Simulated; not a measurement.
Runs of the program on AgAu. It takes space group P4/mmm (No. 123, tetragonal). The conventional cell has a = 2.918 Å, b = 2.918 Å, c = 4.190 Å, α = 90.00°, β = 90.00°, γ = 90.00°. Ag (site symmetry 4/mmm) is surrounded by 4 Ag at 2.92 Å and 8 Au at 2.94 Å. Around Au (site symmetry 4/mmm) lie 4 Au at 2.92 Å and 8 Ag at 2.94 Å. The cell was built by a generator and needn't be a form met in nature.

```csv
task,level,cell,cutoff (eV),points for each segment of the path,gap on the mesh (eV),pressure (GPa),relaxed volume (Å³/atom)
relaxation of cell and atoms,B3LYP,relaxed,420,-,none,0.0,18.82
single point,r2SCANh,as given,500,-,none,-3.1,-
relaxation of cell and atoms,HSEsol,relaxed,420,-,none,0.0,(b)
band structure,HSE03,as given,420,4,none,-1.4,-
single point,r2SCAN0,as given,500,-,none,-3.1,-
relaxation of cell and atoms,HSE06,relaxed,420,-,none,0.0,(a)
band structure,HSEsol,as given,420,4,none,-6.5,-
single point,r2SCAN50,as given,500,-,none,-2.9,-
```

Alike in all rows: potentials or basis built-in PAW; no spin polarisation; k mesh 5 × 5 × 3; smearing fermi-dirac 0.05 eV; the mesh is coarse, so values aren't converged.

Question: Fill in the values left out.

Answer: (a) 17.58; (b) 16.86.

Caveats: all runs use coarse meshes; the PAW data sets come from PBE, with cores solved anew for the run's functional, which leaves a small shift of forces and pressure; the thresholds are loose for stress (some runs); the plane-wave basis is chosen anew once the cell has moved, so the energies of steps on either side of that aren't comparable (some runs); spin-orbit coupling is left out, which moves the levels of the heavy elements (some runs).

A k mesh can miss the band edges, and the runs leave out spin-orbit coupling on Ag, Au.

A gap of «none» marks a metal or a gap under the smearing width.

Cost: 8 timed runs behind this (inputs of 2 atoms) took 8.5 s to 2.3 min of wall time each (median 47 s), on 2 threads of various AMD EPYC, Arm Neoverse and Intel Xeon processors, plus one NVIDIA H100 GPU for 4 of the runs. Of these: r2SCAN0 single point, 8.5 s on one NVIDIA H100 GPU, with 2 threads; r2SCAN50 single point, 10 s on one NVIDIA H100 GPU, with 2 threads; HSEsol band structure, 73 s on 2 threads; B3LYP cell relaxation, 2.3 min on one NVIDIA H100 GPU, with 2 threads. This isn't a like-for-like benchmark. The hosts were shared with other jobs. The program was a development build.
